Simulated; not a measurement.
## What a trial cell of Ta3In relaxes into

Theory: DFT r2SCAN, scalar-relativistic, plane waves, PAW. Cutoff 500 eV, Γ-centred k mesh, Gaussian smearing, no spin polarisation in the final step.

Ta3In was placed on the BiF3 (D0_3) structure type (Fm-3m, No. 225), with In in place of Bi, Ta in place of F, at a guessed volume.

```yaml
crystal:
  lattice:
    - [0.00000, 3.48744, 3.48744]
    - [3.48744, 0.00000, 3.48744]
    - [3.48744, 3.48744, 0.00000]
  atoms:
    - { symbol: Ta, position: [0.50000, 0.50000, 0.50000] }
    - { symbol: Ta, position: [0.25000, 0.25000, 0.25000] }
    - { symbol: Ta, position: [0.75000, 0.75000, 0.75000] }
    - { symbol: In, position: [0.00000, 0.00000, 0.00000] }
```

Cell and atoms relax at zero pressure; the relaxation can't lower the symmetry of the start. After a coarse first stage the cell is made exact in the group found at 0.06 Å.

The zero of energy is the elements' standard structures at the same level; no fitted shifts are applied.

Describe the relaxed structure.

It keeps Fm-3m (No. 225). The result has the BiF3 (D0_3) structure. Conventional cell: a = 6.678 Å. Around Ta on Wyckoff site b (1 atom of the primitive cell) lie 8 Ta at 2.89 Å and 6 In at 3.34 Å; Ta on Wyckoff site c (2 atoms of the primitive cell) has 4 In at 2.89 Å, 4 Ta at 2.89 Å and 6 Ta at 3.34 Å; In is coordinated by 8 Ta at 2.89 Å and 6 Ta at 3.34 Å.

```cif
data_structure
_symmetry_space_group_name_H-M 'Fm-3m'
_symmetry_Int_Tables_number 225
_cell_length_a 6.6776
_cell_length_b 6.6776
_cell_length_c 6.6776
_cell_angle_alpha 90.000
_cell_angle_beta 90.000
_cell_angle_gamma 90.000
_cell_volume 297.75
loop_
_atom_site_label
_atom_site_type_symbol
_atom_site_symmetry_multiplicity
_atom_site_Wyckoff_symbol
_atom_site_fract_x
_atom_site_fract_y
_atom_site_fract_z
_atom_site_occupancy
Ta1 Ta 4 b 0.50000 0.00000 0.00000 1
Ta2 Ta 8 c 0.25000 0.75000 0.75000 1
In1 In 4 a 0.00000 0.00000 0.00000 1
```

What are its volume, energy, density and gap?

The volume per atom is 18.61 Å³. The density is 14.67 g/cm³. The energy over the elements is 0.16 eV/atom and the gap on the 12×12×12 mesh is 0 eV (a metal).

The final run used a 12×12×12 mesh on its 4-atom cell and 0.10 eV smearing. The k mesh leaves about 4 meV/atom of noise in metals. Spin–orbit coupling is left out. A structure relaxed within its symmetry needn't be a true minimum. The steps took about 50 core-seconds in all.

Cost: 3 runs of about 0.81 core-minutes in all, on Intel Xeon 6975P-C (Granite Rapids) (shared hosts).